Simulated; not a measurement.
**KCoF3: relaxation**

The command:

```bash
dft run input.yaml --threads 2 --pin off --max-ram 4096MiB --backend cpu --events-out ev --progress --plain --runs-dir out
```

Input:

```yaml
crystal:
  lattice:
    - [4.0994072, 0.0, 0.0]
    - [0.0, 4.0994072, 0.0]
    - [0.0, 0.0, 4.0994072]
  atoms:
    - { symbol: Co, position: [0.0, 0.0, 0.0], spin: 3.0 }
    - { symbol: F, position: [0.5, 0.0, 0.0] }
    - { symbol: F, position: [0.0, 0.5, 0.0] }
    - { symbol: F, position: [0.0, 0.0, 0.5] }
    - { symbol: K, position: [0.5, 0.5, 0.5] }
  symmetry: { detect: false, time_reversal: true }
kpoints:
  mp_grid: { grid: [6, 6, 6], shift: [0, 0, 0] }
magnetization:
  spin_polarized: true
scf:
  occupations: { method: fermi_dirac, width: 0.0672 }
  lower_state_search: "off"
hamiltonian:
  pseudopotentials: { kind: paw }
  xc: pbe
  hubbard:
    sites: [{ species: Co, l: d, u_eff: 3.34 }]
    projectors: all-electron-ortho-atomic
basis:
  ecutwfc: 420
  fft_grid_basis: typed
relax:
  max_steps: 40
  cell: { p_target: 0.0 }
  f_tol: 0.03
output:
  forces: true
  stress: true
  eigenvalues: true
  bader: true
  populations: true
  elf: true
  write_potential: true
  volumetric_format: npy
  dos:
    e_range: [-12, 8]
    de: 0.05
    projected: { site_lists: { Co: [Co], F: [F], K: [K] } }
  write_density: true
checkpoint:
  read: saved_state
```

Origin of the cell: a known structure type with other elements, at an estimated volume, so it need not be a known compound.

The saved state is a converged single point of the same cell, with its larger moments on Co1 up.

The program first moved the atoms by about 0.01 Å at random, to leave a saddle point that the symmetry would hold.

Excerpt of the output:

```
Co: projections on atomic orbitals take those of the free atom [Ne] 3s2 3p6 3d7 4s2, of charge +0.00 (hamiltonian.pseudopotentials.projection_atoms); the dataset's partial waves leave at most […]
F: projections on atomic orbitals take those of the free atom [He] 2s2 2p5, of charge +0.00 (hamiltonian.pseudopotentials.projection_atoms); the dataset's partial waves leave at most 1.6e-8 o […]
K: projections on atomic orbitals take those of the free atom [Ne] 3s2 3p6 4s1, of charge +0.00 (hamiltonian.pseudopotentials.projection_atoms); the dataset's partial waves leave at most 2.3e […]
the start keeps a symmetry that the run doesn't impose, so 5 atoms are moved at random by 1.00e-2 Å, to let the relaxation leave a saddle point. relax.escape_saddle: false keeps them in place
Pseudopotentials: kind: paw
Pseudopotential: Co, paw, valence charge 17, recommended cutoff 420 eV (normal), Co.paw
Pseudopotential: F, paw, valence charge 7, recommended cutoff 420 eV (normal), F.paw
Pseudopotential: K, paw, valence charge 9, recommended cutoff 420 eV (normal), K.paw
Functional definition: PBE
  exchange = pbe_x(kappa = kappa, mu = beta*pi^2/3)
  correlation = pbe_c(beta = beta)
[… 13 lines left out …]
Starting moments: Σ|m| = 3 μB on 1 of 5 sites; this step starts from the density that it was given
Functional: x = pbe(κ = 0.804, μ = 0.219515), c = pbe(β = 0.066725)
SCF iter   1: F=—  HF=-9090.673178 eV  Δρ=2.12e-2  dr2=2.17e-2  dr2_m=6.74e-2  M=3.000 μB ∫|m|=3.089 μB
SCF iter   2: F=—  HF=-9090.932178 eV  Δρ=8.49e-3  dr2=1.12e-2  dr2_m=1.01e-3  M=3.000 μB ∫|m|=3.024 μB  defer=16
SCF iter   3: F=—  HF=-9091.169336 eV  Δρ=1.22e-3  dr2=6.67e-4  dr2_m=1.80e-5  M=3.000 μB ∫|m|=3.022 μB  defer=30
SCF iter   4: F=—  HF=-9091.175776 eV  Δρ=4.77e-4  dr2=2.14e-4  dr2_m=2.02e-6  M=3.000 μB ∫|m|=3.021 μB  defer=33
SCF iter   5: F=—  HF=-9091.176055 eV  Δρ=1.24e-4  dr2=1.46e-5  dr2_m=5.69e-7  M=3.000 μB ∫|m|=3.021 μB  defer=33
SCF iter   6: F=—  HF=-9091.176104 eV  Δρ=3.62e-5  dr2=2.28e-6  dr2_m=1.89e-8  M=3.000 μB ∫|m|=3.021 μB  defer=39
SCF iter   7: F=—  HF=-9091.176106 eV  Δρ=2.29e-5  dr2=1.10e-6  dr2_m=3.47e-8  M=3.000 μB ∫|m|=3.021 μB  defer=39
SCF iter   8: F=—  HF=-9091.176110 eV  Δρ=1.50e-5  dr2=2.38e-7  dr2_m=4.04e-8  M=3.000 μB ∫|m|=3.021 μB  defer=39
SCF iter   9: F=-9091.176110 eV  HF=-9091.176110 eV  Δρ=8.52e-6  dr2=2.94e-8  dr2_m=1.21e-8  M=3.000 μB ∫|m|=3.021 μB
SCF iter  10: F=-9091.176110 eV  HF=-9091.176110 eV  Δρ=5.55e-6  dr2=3.08e-8  dr2_m=1.41e-9  M=3.000 μB ∫|m|=3.021 μB
SCF iter  11: F=-9091.176110 eV  HF=-9091.176110 eV  Δρ=1.71e-6  dr2=1.66e-9  dr2_m=6.05e-10  M=3.000 μB ∫|m|=3.021 μB
relax step   1: F+E_penalty+E_count = -9091.174295 eV  Δ(F+E_penalty+E_count) = +0.000e0 eV  max|allowed force component| = 1.518e-1 eV/Å  Δτ_max = 0.0000 Å  P = +2.520 GPa  Ω = 68.891 Å³  (6 […]
relax step   2: F+E_penalty+E_count = -9091.184599 eV  Δ(F+E_penalty+E_count) = -1.030e-2 eV  max|allowed force component| = 1.063e-1 eV/Å  Δτ_max = 0.0104 Å  P = +0.896 GPa  Ω = 70.227 Å³  e […]
relax step   3: F+E_penalty+E_count = -9091.184805 eV  Δ(F+E_penalty+E_count) = -2.060e-4 eV  max|allowed force component| = 6.799e-2 eV/Å  Δτ_max = 0.0062 Å  P = -0.002 GPa  Ω = 71.012 Å³  e […]
relax step   4: F+E_penalty+E_count = -9091.185224 eV  Δ(F+E_penalty+E_count) = -4.192e-4 eV  max|allowed force component| = 1.957e-3 eV/Å  Δτ_max = 0.0079 Å  P = +0.002 GPa  Ω = 71.006 Å³  e […]
relax step   5: F+E_penalty+E_count = -9091.194009 eV  Δ(F+E_penalty+E_count) = -8.784e-3 eV  max|allowed force component| = 1.996e-3 eV/Å  Δτ_max = 0.0000 Å  P = +0.244 GPa  Ω = 71.006 Å³  stress off target by 2.53e-1 GPa […]
relax step   6: F+E_penalty+E_count = -9091.193456 eV  Δ(F+E_penalty+E_count) = +5.534e-4 eV  max|allowed force component| = 6.715e-4 eV/Å  Δτ_max = 0.0005 Å  P = +0.019 GPa  Ω = 71.227 Å³  e […]
relax step   7: F+E_penalty+E_count = -9091.194019 eV  Δ(F+E_penalty+E_count) = -5.637e-4 eV  max|allowed force component| = 6.601e-4 eV/Å  Δτ_max = 0.0000 Å  P = +0.028 GPa  Ω = 71.227 Å³  stress off target by 3.00e-2 GPa […]
WARN: the relaxation ended near the 48 symmetry operations of its rattled start. A stable structure does so, and so can a saddle point along a move or strain that wasn't checked. `relax.rando […]
SCF 8 converged in 7 iterations: F = -9091.194019 eV  dr2 = 1.81e-11
basis re-selected at this cell: Δ(F+E_penalty+E_count) = -5.637e-4 eV, ΔP = +0.009 GPa vs the last step (what re-selecting the basis moved, of the pressure what is left beyond the Pulay corre […]
SCF converged after 7 iterations
Magnetization: 3.0000 μB (25.0000 up, 22.0000 down)
Absolute magnetization: 3.0182 μB (∫|ρ↑−ρ↓|, with the PAW one-centre terms)
Spin contamination: 0.0026 ħ² per cell (⟨S²⟩ above its minimum at these occupations)
Per-site moments (μB) at R_I (Å): [(2.639348, 0.854902), (0.054768, 0.854913), (0.054769, 0.854918), (0.054769, 0.854902), (-0.000398, 1.208355)]
Free energy (F): -9091.194019 eV
Harris-Foulkes:  -9091.194019 eV  (|F-HF|=1.82e-12)
Internal energy: -9091.194019 eV  (E = F + TS)
E sigma→0 (E₀):  -9091.194019 eV
Fermi energy:    6.258407 eV
--- Per-component energies (eV) ---
  E_band       = -635.303330
  E_kinetic    = 1312.273854
  E_local      = -6553.796919  (includes V_loc(G=0)·N_el)
  E_nonlocal   = 701.012566
  E_hartree    = 2653.318260
  E_xc         = -528.976640
  E_vxc        = -670.556627  (∫ρ·V_xc dr)
  E_hubbard    = 0.345349  (on-site DFT+U / exact-exchange correction)
  E_vhub       = -11.327975  (the Hubbard potential's part of the band-sum identity)
  E_paw        = -2902.456506  (= ΣΔE_a)
  E_vpaw       = -719.550896  (= ΣTr[D̂ρ^β])
  E_aug_tail   = 0.006431  (compensation charges beyond the density's cutoff)
  E_ewald      = -3772.920413
  E_smearing   = -0.000000  (= −TS)
  Σ components = -9091.194019   (vs F -9091.194019, Δ=0.00e0)
--- Forces (eV/Å), atoms counted from 1 ---
  atom   1  Co    -0.000604     0.000525    -0.000658
  atom   2  F      0.000389    -0.000093     0.000254
  atom   3  F      0.000019    -0.000279     0.000039
  atom   4  F      0.000311    -0.000162     0.000478
  atom   5  K     -0.000112     0.000020    -0.000101
  max |Σ_I F_I| component: 1.27e-5 eV/Å
--- Stress (GPa, compression-positive) ---
        0.027906       0.001626      -0.001608
        0.001629       0.028108       0.001626
       -0.001606       0.001624       0.028512
  P = ⅓ Tr σ = 0.0282 GPa (0.282 kbar)
Occupation matrices written to <dir>
--- Relaxed structure (5 steps of the walk, 5 accepted, 2 SCFs on fresh bases) ---
  F+E_penalty+E_count = -9091.194019 eV   max|allowed force component| = 6.601e-4 eV/Å   (the final SCF, on the basis selected at the relaxed cell)
  cell:  # Å, volume = 71.2274 Å³
    - [4.145250, 0.002062, -0.002063]
    - [0.002062, 4.145240, 0.002062]
    - [-0.002063, 0.002062, 4.145217]
  atoms:
    - { symbol: Co, position: [0.000298, 0.000848, 0.001007] }
    - { symbol: F, position: [0.500271, 0.000876, 0.000950] }
    - { symbol: F, position: [0.000284, 0.500870, 0.000987] }
    - { symbol: F, position: [0.000233, 0.000889, 0.500978] }
    - { symbol: K, position: [0.500308, 0.500852, 0.501015] }
--- Löwdin populations: 5 sites ---
  site symbol       q [e]    m [muB]
     0     Co     15.5930     2.7882
     1      F      7.6846     0.0676
     2      F      7.6846     0.0676
     3      F      7.6846     0.0676
     4      K      8.1849     0.0004
  spilling = 0.003577 (of n_electrons = 47.000000)
--- Bader charges: 5 sites ---
  site symbol  charge [e]  shift [e]    m [muB]
     0     Co      1.4974     0.0016     2.7928
     1      F     -0.7955     0.0005     0.0694
     2      F     -0.7955     0.0005     0.0694
     3      F     -0.7955     0.0005     0.0694
     4      K      0.8892     0.0000    -0.0009
  estimated error of the sums over rays = 1.6e-4 e
```

The starting structure.

Space group Pm-3m (No. 221); the run's cell has a = 4.099 Å, b = 4.099 Å, c = 4.099 Å, α = 90.00°, β = 90.00°, γ = 90.00°. Shortest distances: Co–F 2.05 Å, F–F 2.90 Å, F–K 2.90 Å, Co–K 3.55 Å.

The relaxed structure.

Space group Pm-3m (No. 221); the run's cell has a = 4.145 Å, b = 4.145 Å, c = 4.145 Å, α = 89.94°, β = 90.06°, γ = 89.94°. Shortest distances: Co–F 2.07 Å, F–K 2.93 Å, F–F 2.93 Å, Co–K 3.59 Å.

* Free energy lowered by: 3.9 meV/atom
* Volume change: 3.39 %
* Final pressure: 0.03 GPa
* Relaxation steps listed: 7
* Site moments at the end (small spheres, which read low): Co1 +2.6 μB
* Total moment: 3.00 μB

Caveats: the displaced walk ended near the symmetry of the start; the magnetic state was chosen at the start cell and may not be the lowest after relaxing; the program displaced the start to leave a saddle point.

The run took 380 s of wall time on 2 CPU thread(s) of a shared host, from a saved density.
